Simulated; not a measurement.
Level of theory: DFT PBE, scalar-relativistic, plane waves, PAW. All cells share a 420 eV cutoff and Γ-centred k meshes spaced at most about 0.3 Å⁻¹ (2π included). No spin polarisation in the final relaxations.

These are static total energies at zero pressure.

Two forms of ScAlN2 were relaxed alike.

A.

```xyz
4
Lattice="3.3398 0.0000 0.0000 -1.6699 2.8923 0.0000 0.0000 0.0000 5.1967" Properties=species:S:1:pos:R:3 pbc="T T T"
Sc    1.6699    0.9641    2.5389
Al    0.0000    1.9282    0.0065
N     0.0000    1.9282    1.8989
N     1.6699    0.9641    4.7019
```

B.

```xyz
4
Lattice="3.0595 0.0000 0.0000 0.0000 3.0595 0.0000 0.0000 0.0000 4.3461" Properties=species:S:1:pos:R:3 pbc="T T T"
Sc    0.0000    0.0000    0.0000
Al    1.5297    1.5297    2.1731
N     0.0000    0.0000    2.1731
N     1.5297    1.5297    0.0000
```

Task: Which is lower in energy, and by how much?

Result: A is lower, by 49 meV/atom. A has Sc and Al ordered on wurtzite sites, space group P3m1 (No. 156), 12.5 Å³/atom and a gap of 3.16 eV on its mesh; B has Sc and Al ordered on rock salt sites, space group P4/mmm (No. 123), 10.2 Å³/atom and a gap of 0.75 eV. Counting N atoms around Al and Sc (those within 1.25 times the shortest such distance or 1.15 times the sum of covalent radii), A has Sc 4, Al 4 and B has Sc 6, Al 6. The lower one is the more open, so pressure narrows the difference. In A, Sc is surrounded by 3 N at 2.03 Å, 1 N at 2.16 Å, 1 N at 3.03 Å and 6 Al at 3.18–3.29 Å; around Al lie 4 N at 1.89–1.99 Å, 6 Sc at 3.18–3.29 Å and 1 N at 3.30 Å; around N on its first site lie 1 Al at 1.89 Å and 3 Sc at 2.03 Å; 1 more site not described. In B, around Sc lie 6 N at 2.16–2.17 Å, 4 Sc at 3.06 Å and 8 Al at 3.07 Å; Al has 6 N at 2.16–2.17 Å, 4 Al at 3.06 Å and 8 Sc at 3.07 Å; N on its first site has 4 Al at 2.16 Å and 2 Sc at 2.17 Å; 1 more site not described. Both come from invented guesses. A third cell relaxed alike, in R-3m, lies 51 meV/atom below the lower of the two.

Kohn–Sham gaps at this level usually fall short of measured ones. Cells relaxed within their symmetry can be saddle points.

Cost: 3 of the runs behind this (PBE cell relaxation; inputs of 4 atoms) took 7.6 to 17 s of wall time each, on one thread of Intel Xeon 6975P-C (Granite Rapids). Launch command: `dft run input.yaml --threads 1 --pin off --max-ram 2560MiB --backend cpu --events-out ev --progress --plain --runs-dir out`. The hosts were shared, and the program was a development build.
